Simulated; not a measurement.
Theory: DFT PBE, scalar-relativistic, plane waves, PAW. Several structures of MgZn3Te4 were relaxed, and the powder pattern of one of them was computed from 10° to 70° in 2θ (λ = 1.5406 Å; lines under 1 % are left out).

Cu Kα1 powder pattern (kinematic, no thermal factors).
2θ (°) (relative intensity): 13.13 (2), 25.76 (1), 26.45 (7), 28.23 (100), 36.63 (64), 41.96 (1), 43.82 (44), 47.80 (23), 51.91 (6), 52.95 (17), 54.45 (7), 58.40 (16), 66.84 (8)

Question: Which structure gives it?
A.

```cif
data_structure
_symmetry_space_group_name_H-M 'P-43m'
_symmetry_Int_Tables_number 215
_cell_length_a 6.2646
_cell_length_b 6.2646
_cell_length_c 6.2646
_cell_angle_alpha 90.000
_cell_angle_beta 90.000
_cell_angle_gamma 90.000
_cell_volume 245.85
loop_
_atom_site_label
_atom_site_type_symbol
_atom_site_symmetry_multiplicity
_atom_site_Wyckoff_symbol
_atom_site_fract_x
_atom_site_fract_y
_atom_site_fract_z
_atom_site_occupancy
Mg1 Mg 1 a 0.00000 0.00000 0.00000 1
Zn1 Zn 3 c 0.00000 0.50000 0.50000 1
Te1 Te 4 e 0.25674 0.25674 0.74326 1
```

B.

```cif
data_structure
_symmetry_space_group_name_H-M 'P-4m2'
_symmetry_Int_Tables_number 115
_cell_length_a 4.4235
_cell_length_b 4.4235
_cell_length_c 12.5638
_cell_angle_alpha 90.000
_cell_angle_beta 90.000
_cell_angle_gamma 90.000
_cell_volume 245.84
loop_
_atom_site_label
_atom_site_type_symbol
_atom_site_symmetry_multiplicity
_atom_site_Wyckoff_symbol
_atom_site_fract_x
_atom_site_fract_y
_atom_site_fract_z
_atom_site_occupancy
Mg1 Mg 1 b 0.50000 0.50000 0.00000 1
Zn1 Zn 2 e 0.00000 0.00000 0.74242 1
Zn2 Zn 1 c 0.50000 0.50000 0.50000 1
Te1 Te 2 g 0.50000 0.00000 0.37888 1
Te2 Te 2 g 0.00000 0.50000 0.13616 1
```

C.

```cif
data_structure
_symmetry_space_group_name_H-M 'P4/mmm'
_symmetry_Int_Tables_number 123
_cell_length_a 4.1175
_cell_length_b 4.1175
_cell_length_c 11.6876
_cell_angle_alpha 90.000
_cell_angle_beta 90.000
_cell_angle_gamma 90.000
_cell_volume 198.15
loop_
_atom_site_label
_atom_site_type_symbol
_atom_site_symmetry_multiplicity
_atom_site_Wyckoff_symbol
_atom_site_fract_x
_atom_site_fract_y
_atom_site_fract_z
_atom_site_occupancy
Mg1 Mg 1 c 0.50000 0.50000 0.00000 1
Zn1 Zn 2 g 0.00000 0.00000 0.74638 1
Zn2 Zn 1 d 0.50000 0.50000 0.50000 1
Te1 Te 1 a 0.00000 0.00000 0.00000 1
Te2 Te 2 h 0.50000 0.50000 0.25602 1
Te3 Te 1 b 0.00000 0.00000 0.50000 1
```

D.

```cif
data_structure
_symmetry_space_group_name_H-M 'P-3m1'
_symmetry_Int_Tables_number 164
_cell_length_a 4.1287
_cell_length_b 4.1287
_cell_length_c 13.4694
_cell_angle_alpha 90.000
_cell_angle_beta 90.000
_cell_angle_gamma 120.000
_cell_volume 198.84
loop_
_atom_site_label
_atom_site_type_symbol
_atom_site_symmetry_multiplicity
_atom_site_Wyckoff_symbol
_atom_site_fract_x
_atom_site_fract_y
_atom_site_fract_z
_atom_site_occupancy
Mg1 Mg 1 a 0.00000 0.00000 0.00000 1
Zn1 Zn 2 c 0.00000 0.00000 0.25274 1
Zn2 Zn 1 b 0.00000 0.00000 0.50000 1
Te1 Te 2 d 0.33333 0.66667 0.13144 1
Te2 Te 2 d 0.33333 0.66667 0.62345 1
```

Answer: D. Its strongest line, at 2θ = 28.23°, has d = λ/(2 sin θ) = 3.158 Å and is the (1 0 2) reflection of the conventional P-3m1 cell with a = 4.129 Å, c = 13.469 Å. The others have their strongest lines at 24.6° (A); 24.6° (B); 30.7° (C).

The cells needn't be stable.
